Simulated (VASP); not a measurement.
# BP: surface energy

BP, slab, 22 atoms in the cell. PBE; PAW potentials P, B (PBE set).

Crystal: BP, F-43m; Vacuum (Å): 20; k-point spacing in the plane (1/Å): 0.2; Face: (1 1 0); Atomic planes: 11; Starting cell: bulk cell relaxed first with the same functional.

## Input

INCAR.step1:
```
SYSTEM = BP
  PREC = Accurate
  ENCUT = 575
  EDIFF = 1E-7
  ISMEAR = 0
  SIGMA = 0.02
  LREAL = .FALSE.
  LASPH = .TRUE.
  ALGO = Normal
  NELM = 120
  LWAVE = .FALSE.
  LCHARG = .FALSE.
  GGA = PE
  KPAR = 8
```

INCAR.step2, as INCAR.step1 but for:
```
+ LVHAR = .TRUE.
+ LVACPOTAV = .TRUE.
+ LDIPOL = .TRUE.
+ IDIPOL = 3
+ DIPOL = 0.5 0.5 0.5
```

KPOINTS.step1:
```
Automatic mesh
0
Gamma
  10 7 33
  0 0 0
```

KPOINTS.step2:
```
Automatic mesh
0
Gamma
  10 7 1
  0 0 0
```

POSCAR.step1:
```
BP
1.0
    3.2148001460      0.0000000000      0.0000000000
    0.0000000000      4.5464139668      0.0000000000
    1.6074000730      2.2732069834      1.6074000730
P B
1 1
Direct
    0.5000000000      0.7500000000      0.0000000000
    0.0000000000      0.0000000000      0.0000000000
```

POSCAR.step2:
```
BP
1.0
    3.2148001460      0.0000000000      0.0000000000
    0.0000000000      4.5464139668      0.0000000000
    0.0000000000      0.0000000000     36.0740007304
P B
11 11
Direct
    0.7500000000      0.0000000000      0.2772079558
    0.2500000000      0.5000000000      0.3217663646
    0.7500000000      0.0000000000      0.3663247735
    0.2500000000      0.5000000000      0.4108831823
    0.7500000000      0.0000000000      0.4554415912
    0.2500000000      0.5000000000      0.5000000000
    0.7500000000      0.0000000000      0.5445584088
    0.2500000000      0.5000000000      0.5891168177
    0.7500000000      0.0000000000      0.6336752265
    0.2500000000      0.5000000000      0.6782336354
    0.7500000000      0.0000000000      0.7227920442
    0.2500000000      0.2500000000      0.2772079558
    0.7500000000      0.7500000000      0.3217663646
    0.2500000000      0.2500000000      0.3663247735
    0.7500000000      0.7500000000      0.4108831823
    0.2500000000      0.2500000000      0.4554415912
    0.7500000000      0.7500000000      0.5000000000
    0.2500000000      0.2500000000      0.5445584088
    0.7500000000      0.7500000000      0.5891168177
    0.2500000000      0.2500000000      0.6336752265
    0.7500000000      0.7500000000      0.6782336354
    0.2500000000      0.2500000000      0.7227920442
```

Commands (each step's output is kept before the next begins):
```
cat potpaw_PBE.64/P/POTCAR potpaw_PBE.64/B/POTCAR > POTCAR
cp INCAR.step1 INCAR
cp KPOINTS.step1 KPOINTS
cp POSCAR.step1 POSCAR
mpirun -np 8 vasp_std > vasp.out
rm WAVECAR CHG
cp INCAR.step2 INCAR
cp KPOINTS.step2 KPOINTS
cp POSCAR.step2 POSCAR
mpirun -np 8 vasp_std > vasp.out
```

## Result

- Surface energy, atoms not relaxed (J/m²): 2.80
- Work function, upper and lower face (eV): 5.19, 5.19

Work function: 5.19 eV on both faces.

Limits: The face is cut as in the bulk; no reconstruction is tried; the atoms keep their starting positions, so the number serves for convergence, not as the relaxed result; band edges are those on the mesh, and even and odd meshes hold different points.

VASP 6.6.1 took 196 s on 8 cores (AMD EPYC 9R45 (Zen 5)), a shared host.
